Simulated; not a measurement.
A run of the program is set up as follows.

The input input.yaml:

```yaml
crystal:
  lattice:
    - [0.0, 2.82125339, 2.82125339]
    - [2.82125339, 0.0, 2.82125339]
    - [2.82125339, 2.82125339, 0.0]
  atoms:
    - { symbol: Al, position: [0.5, 0.5, 0.5] }
    - { symbol: P, position: [0.0, 0.0, 0.0] }
hamiltonian:
  xc: pbesol
  pseudopotentials: { kind: paw }
kpoints:
  mp_grid: { grid: [6, 6, 6] }
scf:
  occupations: { method: fermi_dirac, width: 0.05 }
output:
  forces: true
  stress: true
elastic:
  mode: relaxed_ion
  stencil: two_point
```

Potentials or basis: built-in PAW.

The run is started by

```bash
$ dft run input.yaml --threads 2 --pin off --max-ram 5632MiB --backend cpu --events-out ev --progress --plain --runs-dir out
```

Problem. Predict the elastic constants C11, C12, C44.

Solution. 23, 7, 10 GPa.

Problem. Predict the Voigt bulk modulus.

Solution. 13 GPa.

Problem. Predict the band gap on the k mesh.

Solution. None (metal or under the smearing width).

Elastic tensor in Voigt notation (GPa, in the Cartesian axes of the cell as first typed):
```
23  7  7  0  0  0
 7 23  7  0  0  0
 7  7 23  0  0  0
 0  0  0 10  0  0
 0  0  0  0 10  0
 0  0  0  0  0 10
```

Caveat: the cell is more than 3 GPa from zero pressure, which shifts response properties; elastic constants of metals need much finer meshes, so these are rough; so large a pressure means that the cell lies far from this level's equilibrium, or that cutoff or potentials fall short; the PAW data sets come from PBE, with cores solved anew for the run's functional, which leaves a small shift of forces and pressure.

Run time: the PBEsol elastic-constant run behind this (2 atoms in its input) took 2.3 s of wall time on 2 threads of Arm Neoverse V2, with a peak memory of 0.3 GiB. The host was shared, and the program was a development build.
